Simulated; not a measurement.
# LaF3 (Na3As type): other levels of theory at one geometry, part 2 of 2

Task: rerun one cell of LaF3 (Na3As type) with changes to the functional and spin–orbit coupling, and weigh what each level gives against its time.

DFT at several levels, plane waves, PAW.

## (3) r²SCAN

input.yaml

```yaml
crystal:
  lattice:
    - [4.1981500116, 1.0e-10, 0.0]
    - [-2.0990750058, 3.6357045589, 0.0]
    - [0.0, 0.0, 7.3845925415]
  atoms:
    - { symbol: La, position: [0.3333333333, 0.6666666667, 0.25] }
    - { symbol: La, position: [0.6666666667, 0.3333333333, 0.75] }
    - { symbol: F, position: [0.0, 0.0, 0.25] }
    - { symbol: F, position: [0.0, 0.0, 0.75] }
    - { symbol: F, position: [0.3333333333, 0.6666666667, 0.9215400707] }
    - { symbol: F, position: [0.6666666667, 0.3333333333, 0.4215400707] }
    - { symbol: F, position: [0.6666666667, 0.3333333333, 0.0784599293] }
    - { symbol: F, position: [0.3333333333, 0.6666666667, 0.5784599293] }
basis:
  ecutwfc: 500
  ecutrho_ratio: 4
kpoints:
  mp_grid: { grid: [8, 8, 4] }
hamiltonian:
  xc: r2scan
scf:
  occupations: { method: gaussian, width: 0.05 }
output:
  forces: true
  stress: true
  eigenvalues: true
  populations: true
  hubbard: { sites: [{ species: La, l: f }] }
  write_density: true
  write_potential: true
  elf: true
  volumetric_format: npy
```

Run with:

```sh
dft run input.yaml --threads 4 --pin off --max-ram 8192MiB --backend cpu --events-out ev --progress --plain --runs-dir out
```

Log, shortened:

```text
Warning: RAYON_NUM_THREADS=4 ignored (pool sized by the plan → 4); use --threads N
La: projections on atomic orbitals take those of the free atom [Kr 4d10] 4f0 5s2 5p6 5d1 6s2, of charge +0.00 (hamiltonian.pseudopotentials.projection_atoms); the dataset's partial waves leave at most 1.9e-5 of an orbital's norm unspanned inside its sphere
[...]
Pseudopotentials: kind: paw
Pseudopotential: La, paw, valence charge 11, recommended cutoff 500 eV (meta_gga), La.paw
Pseudopotential: F, paw, valence charge 7, recommended cutoff 500 eV (meta_gga), F.paw
Functional definition: r2SCAN
[...]
Crystal: 8 atoms, lattice volume = 112.713 Å³
Basis set: ecut = 500 eV, 2889 PW (Γ), exchange–correlation on 128×128×216 points (64 copies of the dense FFT grid, shifted against one another)
Bands: 40, of which v1, the nominal top of the filled ones, is band 32 counted from 1 (31 counted from 0)
Symmetry: 24 space group operations
[...]
--- Stress (GPa, compression-positive) ---
       -2.882439      -0.000000      -0.000000
       -0.000000      -2.882439       0.000000
       -0.000000       0.000000      -2.442691
  P = ⅓ Tr σ = -2.7359 GPa (-27.359 kbar)
--- Band table (eV; the first three rows and the last of 30) ---
[...]
--- Löwdin populations: 8 sites ---
  site symbol       q [e]
     0     La      9.5968
     1     La      9.5968
     2      F      7.4026
     3      F      7.4026
     4      F      7.4692
     5      F      7.4692
     6      F      7.4692
     7      F      7.4692
  spilling = 0.001943 (of n_electrons = 64.000000)
--- Occupation matrices: 2 shells (Löwdin-built; ε = 2.00e-2, provisional) ---
  La0 f_4F: site group D3h (-6m2)
  La0 f_4F -      Tr n = 0.1069  λ = 0.009 0.010 0.010 0.013 0.013 0.024 0.029  [7× z3 0.14 E''(0.29)]
  La1 f_4F: site group D3h (-6m2)
  La1 f_4F -      Tr n = 0.1069  λ = 0.009 0.010 0.010 0.013 0.013 0.024 0.029  [7× z3 0.14 E''(0.29)]
  Tr n, λ and their labels are of the run-group-symmetrised matrices; stabiliser: 48 of 48 elements of G0×{1,Θ} (closed), max defect 1.3e-16 at τ = 4.2e-3
```

Wall time 7.6 s (4 threads of Arm Neoverse V1, shared host); peak memory 0.75 GiB.

This gives: volume 14.089 Å³/atom, pressure -2.74 GPa, mesh gap 6.65 eV.

Density in a lattice plane of the grid's cell (edges 4.20 and 7.38 Å, at 0.333 of the third edge), which holds La and F.

Ten even steps from ' ' (0.04 e/Å³) to '@' (10.97 e/Å³):
```
                            
                            
                ......      
              ..........    
              ............  
              ..........    
                ......      
                            
                            
                ..::::      
                ==%%##::    
              ..==@@%%--    
                ..::::      
                            
                            
                            
                ..::::..    
              ..==@@%%--    
                ==@@%%::    
                ......      
```
Columns run along the first of these edges and rows up along the second, over one cell in 14 and 20 even steps from the bottom left corner. Atoms in the plane (fractional): La at (0.67, 0.75), F at (0.67, 0.42), F at (0.67, 0.08).

ELF in the same plane.

Values, 12 rows by 6 columns:
```
0.03 0.14 0.03 0.09 0.21 0.08
0.03 0.03 0.03 0.84 0.74 0.83
0.07 0.08 0.07 0.81 0.02 0.81
0.03 0.03 0.03 0.83 0.74 0.83
0.03 0.14 0.03 0.11 0.27 0.11
0.02 0.10 0.02 0.57 0.79 0.57
0.03 0.02 0.03 0.77 0.45 0.77
0.04 0.10 0.03 0.49 0.78 0.49
0.08 0.21 0.07 0.02 0.04 0.03
0.04 0.10 0.03 0.50 0.78 0.49
0.03 0.01 0.03 0.77 0.42 0.77
0.02 0.10 0.02 0.59 0.82 0.59
```
Columns run along the first of these edges and rows up along the second, over one cell in 6 and 12 even steps from the bottom left corner. Atoms in the plane (fractional): La at (0.67, 0.75), F at (0.67, 0.42), F at (0.67, 0.08).

Both are smooth fields of the valence electrons: close to the nuclei they are not physical.

Maxima of ELF outside the ion cores: 0.82 in the shell around F, 0.6 Å from F.

## (4) PBEsol

Edit input.yaml of step 3 so:

```diff
@@ -15,3 +15,3 @@
 basis:
-  ecutwfc: 500
+  ecutwfc: 420
   ecutrho_ratio: 4
@@ -20,3 +20,3 @@
 hamiltonian:
-  xc: r2scan
+  xc: pbesol
 scf:
@@ -29,5 +29 @@
   hubbard: { sites: [{ species: La, l: f }] }
-  write_density: true
-  write_potential: true
-  elf: true
-  volumetric_format: npy
```

Run with:

```sh
dft run input.yaml --threads 4 --pin off --max-ram 8192MiB --backend cpu --events-out ev --progress --plain --runs-dir out
```

Log, shortened:

```text
Warning: RAYON_NUM_THREADS=4 ignored (pool sized by the plan → 4); use --threads N
La: projections on atomic orbitals take those of the free atom [Kr 4d10] 4f0 5s2 5p6 5d1 6s2, of charge +0.00 (hamiltonian.pseudopotentials.projection_atoms); the dataset's partial waves leave at most 1.9e-5 of an orbital's norm unspanned inside its sphere
[...]
[... 1 set-up line as earlier in the session ...]
Pseudopotential: La, paw, valence charge 11, recommended cutoff 420 eV (normal), La.paw
Pseudopotential: F, paw, valence charge 7, recommended cutoff 420 eV (normal), F.paw
Functional definition: PBEsol
[...]
Crystal: 8 atoms, lattice volume = 112.713 Å³
Basis set: ecut = 420 eV, 2179 PW (Γ), exchange–correlation on 60×60×100 points (8 copies of the dense FFT grid, shifted against one another)
Bands: 40, of which v1, the nominal top of the filled ones, is band 32 counted from 1 (31 counted from 0)
[... 1 set-up line as earlier in the session ...]
[...]
--- Stress (GPa, compression-positive) ---
       -5.109488      -0.000000      -0.000000
       -0.000000      -5.109488       0.000000
       -0.000000       0.000000      -4.880767
  P = ⅓ Tr σ = -5.0332 GPa (-50.332 kbar)
--- Band table (eV; the first three rows and the last of 30) ---
[...]
--- Löwdin populations: 8 sites ---
  site symbol       q [e]
     0     La      9.7262
     1     La      9.7262
     2      F      7.3584
     3      F      7.3584
     4      F      7.4249
     5      F      7.4249
     6      F      7.4249
     7      F      7.4249
  spilling = 0.002051 (of n_electrons = 64.000000)
--- Occupation matrices: 2 shells (Löwdin-built; ε = 2.00e-2, provisional) ---
  La0 f_4F: site group D3h (-6m2)
  La0 f_4F -      Tr n = 0.1203  λ = 0.010 0.011 0.011 0.014 0.014 0.027 0.032  [7× z3 0.14 E''(0.29)]
  La1 f_4F: site group D3h (-6m2)
  La1 f_4F -      Tr n = 0.1203  λ = 0.010 0.011 0.011 0.014 0.014 0.027 0.032  [7× z3 0.14 E''(0.29)]
  Tr n, λ and their labels are of the run-group-symmetrised matrices; stabiliser: 48 of 48 elements of G0×{1,Θ} (closed), max defect 1.6e-16 at τ = 4.2e-3
```

Run time: 3.1 s. Hardware: 4 threads of Arm Neoverse V1, shared host; peak memory 0.5 GiB.

Result: volume 14.089 Å³/atom, pressure -5.03 GPa, gap on the mesh 5.81 eV.

## (5) LDA

Edit input.yaml of step 4 so:

```diff
@@ -20,3 +20,3 @@
 hamiltonian:
-  xc: pbesol
+  xc: lda
 scf:
```

Run with:

```sh
dft run input.yaml --threads 4 --pin off --max-ram 8192MiB --backend cpu --events-out ev --progress --plain --runs-dir out
```

Log, shortened:

```text
Warning: RAYON_NUM_THREADS=4 ignored (pool sized by the plan → 4); use --threads N
La: projections on atomic orbitals take those of the free atom [Kr 4d10] 4f0 5s2 5p6 5d1 6s2, of charge +0.00 (hamiltonian.pseudopotentials.projection_atoms); the dataset's partial waves leave at most 1.9e-5 of an orbital's norm unspanned inside its sphere
[...]
[... 3 set-up lines as earlier in the session ...]
Functional definition: SPW92
[...]
Crystal: 8 atoms, lattice volume = 112.713 Å³
Basis set: ecut = 420 eV, 2179 PW (Γ)
Bands: 40, of which v1, the nominal top of the filled ones, is band 32 counted from 1 (31 counted from 0)
[... 1 set-up line as earlier in the session ...]
Space group: P63/mmc (ITA 194), of the structure as read, at distance tolerance 4.8e-5 Å
k-points: 30 of 256
[...]
--- Stress (GPa, compression-positive) ---
       -9.504986      -0.000000      -0.000000
       -0.000000      -9.504986       0.000000
       -0.000000       0.000000      -9.018421
  P = ⅓ Tr σ = -9.3428 GPa (-93.428 kbar)
--- Band table (eV; the first three rows and the last of 30) ---
[...]
--- Löwdin populations: 8 sites ---
  site symbol       q [e]
     0     La      9.7459
     1     La      9.7459
     2      F      7.3513
     3      F      7.3513
     4      F      7.4174
     5      F      7.4174
     6      F      7.4174
     7      F      7.4174
  spilling = 0.002126 (of n_electrons = 64.000000)
--- Occupation matrices: 2 shells (Löwdin-built; ε = 2.00e-2, provisional) ---
  La0 f_4F: site group D3h (-6m2)
  La0 f_4F -      Tr n = 0.1211  λ = 0.010 0.011 0.011 0.014 0.014 0.027 0.032  [7× z3 0.14 E''(0.29)]
  La1 f_4F: site group D3h (-6m2)
  La1 f_4F -      Tr n = 0.1211  λ = 0.010 0.011 0.011 0.014 0.014 0.027 0.032  [7× z3 0.14 E''(0.29)]
  Tr n, λ and their labels are of the run-group-symmetrised matrices; stabiliser: 48 of 48 elements of G0×{1,Θ} (closed), max defect 1.4e-16 at τ = 4.2e-3
```

Run time: 3.1 s. Hardware: 4 threads of Arm Neoverse V1, shared host; peak memory 0.48 GiB.

Result: volume 14.089 Å³/atom, pressure -9.34 GPa, mesh gap 5.78 eV.

## (6) All levels side by side

This closing draws on all 2 parts.

| level | mesh | gap on the mesh (eV) | pressure (GPa) | time |
| --- | --- | --- | --- | --- |
| PBE | 8×8×4 | 5.81 | 0.0 | 23 s* |
| LDA | 8×8×4 | 5.78 | -9.3 | 3.1 s |
| PBEsol | 8×8×4 | 5.81 | -5.0 | 3.1 s |
| PBE+SOC | 8×8×4 | 5.72 | 0.0 | 28 s* |
| r²SCAN | 8×8×4 | 6.65 | -2.7 | 7.6 s |

Times are on 4 threads of Arm Neoverse V1, shared host. * Includes bands or densities of states.

The pressure runs from -9.3 GPa (LDA) to 0.0 GPa (PBE); a negative pressure means that level wants a smaller cell, a positive one a larger cell. The gap is widest with r²SCAN (6.65 eV) and narrowest with PBE+SOC (5.72 eV). Spin–orbit coupling alone moves the gap by -0.09 eV. Total energies of different levels have different zeros and can't be compared.
